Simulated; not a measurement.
This guess for LuSc is about to be relaxed.

```
CELL_PARAMETERS angstrom
2.14191 -2.60286 0.00000
2.14191 2.60286 0.00000
-1.96037 0.00000 4.36603
ATOMIC_POSITIONS crystal
Lu 0.50000 0.50000 0.50000
Sc 0.00000 0.00000 0.00000
```

Method: DFT PBE, scalar-relativistic, plane waves, PAW. Cutoff 420 eV, Gaussian smearing, Γ-centred meshes. Cell and atoms relax first on a coarse mesh, the cell is then made exact in the group found at 0.06 to 0.08 Å, and last on a converged mesh; the steps can't lower the symmetry of their start. No spin polarisation.

A guess keeps its type if space group and coordination stay and the shape of the cell changes little (axis ratios within about 15 %, angles within 6°); the volume may change.

Question: Will the relaxed cell still be of the starting type?

Answer: It doesn't keep its type. The symmetry goes from C2/m (No. 12) to P4/mmm (No. 123). The end has the CuAu (L1_0) type. The volume per atom grows by 10.0 %, from 24.3 to 26.8 Å³. The shortest distance goes from 2.47 Å (Lu–Sc) to 3.35 Å (Lu–Sc). Counting neighbours within 15 % of an atom's shortest distance, the start has Lu 2, Sc 2 and the end Lu 12, Sc 12. In detail, at the end Lu is surrounded by 8 Sc at 3.35 Å and 4 Lu at 3.37 Å; around Sc lie 8 Lu at 3.35 Å and 4 Sc at 3.37 Å.

```xyz
2
Lattice="3.3700 0.0000 0.0000 0.0000 3.3700 0.0000 0.0000 0.0000 4.7143" Properties=species:S:1:pos:R:3 pbc="T T T"
Lu    1.6850    1.6850    2.3571
Sc    0.0000    0.0000    0.0000
```

Energies over the elements count from the elements' standard structures at the same level, with no fitted energy shifts.

Question: At what energy does it end?

Answer: +0.06 eV/atom. The separate elements lie lower, so it is unstable against them.

The last run used a 14×14×10 mesh (in the run's order of axes) for its 2-atom cell and Gaussian smearing of 0.10 eV. A structure relaxed within its symmetry needn't be a true minimum. Another cell of the same search, in Pmma, lies 45 meV/atom lower, so this cell isn't the stable form at this level.

Wall time of the runs, where recorded: PBE single point (2 atoms), 7.8 s; PBE cell relaxation (3 runs, 2 to 4 atoms), 52 s to 2.7 min each. They ran on one thread of Intel Xeon at 2.7 GHz. Launch command: `dft run input.yaml --threads 1 --pin off --max-ram 2560MiB --backend cpu --events-out ev --progress --plain --runs-dir out`. Each time covers all that its run computed. The hosts were shared with other jobs. The program was a development build.
